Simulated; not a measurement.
Method: DFT PBE, scalar-relativistic, plane waves, PAW. Settings: cutoff 420 eV, Γ-centred meshes spaced at most about 0.3 Å⁻¹, and about 0.25 Å⁻¹ or finer for metals (2π included), Gaussian smearing. No spin polarisation.

Temperature and zero-point effects are left out.

Compare these two cells of Si₃N₂, each relaxed at this level.

A.

```
CELL_PARAMETERS angstrom
2.86035 0.00000 0.00000
-1.43017 2.47713 0.00000
0.00000 0.00000 9.43982
ATOMIC_POSITIONS crystal
Si 0.00000 0.00000 0.00000
Si 0.33333 0.66667 0.76608
Si 0.66667 0.33333 0.23392
N 0.33333 0.66667 0.29756
N 0.66667 0.33333 0.70244
```

B.

```
CELL_PARAMETERS angstrom
-1.36336 1.36336 7.01247
1.36336 -1.36336 7.01247
1.36336 1.36336 -7.01247
ATOMIC_POSITIONS crystal
Si 0.50000 0.50000 0.00000
Si 0.32960 0.32960 0.00000
Si 0.67040 0.67040 0.00000
N 0.19062 0.19062 0.00000
N 0.80938 0.80938 0.00000
```

Question: Which form is favoured at zero pressure, and by what margin per atom?

Answer: A is lower, by 101 meV/atom. A has space group P-3m1 (No. 164), 13.4 Å³/atom and no gap on its mesh; B has space group I4/mmm (No. 139), 10.4 Å³/atom and no gap. Counting N atoms around Si (those within 1.25 times the shortest such distance or 1.15 times the sum of covalent radii; the shortest distance is added where it is long for a bond; a slash parts the counts of unlike sites), A has Si 3/6 from 3.3 Å and B has Si 5/8 from 3.3 Å. B holds Si–Si units of three or more atoms (shortest 2.39 Å); in A the shortest Si–Si distance is 2.76 Å, near bonding range too. In A, Si on a site of symmetry -3m has 12 Si at 2.76–2.86 Å; Si on a site of symmetry 3m is surrounded by 3 N at 1.76 Å and 9 Si at 2.76–2.86 Å; N is surrounded by 3 Si at 1.76 Å. In B, Si on a site of symmetry 4/mmm has 2 Si at 2.39 Å and 4 Si at 2.73 Å; Si on a site of symmetry 4mm is surrounded by 5 N at 1.95 Å and 1 Si at 2.39 Å; around N lie 5 Si at 1.95 Å. Origin: A, invented; B, invented, then shaken at random and relaxed again.

No dispersion correction is applied, so the spacing and binding between layers, chains or molecules are poorly described (P-3m1), and this can change margins and order among such cells. Cells relaxed within their symmetry can be saddle points.

The preference for A by 101 meV/atom probably comes from the Si–N bonding. Each N in A has three Si neighbours at 1.76 Å, close to the normal single-bond length and to the threefold coordination N adopts in Si₃N₄. In B, N is surrounded by five Si at 1.95 Å, so its bonding is spread over more, individually weaker contacts. The Si–Si distances run the other way: B has a near-normal bond of 2.39 Å, whereas A has only stretched contacts from 2.76 Å, which suggests delocalised, multicentre bonding within its silicon layers. Good Si–N bonds thus seem to outweigh good Si–Si bonds here. With N counted as nitride, electrons remain on silicon for Si–Si bonding, and their delocalisation would fit the absence of a gap in both cells. B's smaller volume means that compression should initially reduce A's advantage, though no transition follows from these data. The ordering also leaves open whether either form would survive against decomposition into silicon and Si₃N₄, the well-known nitride.
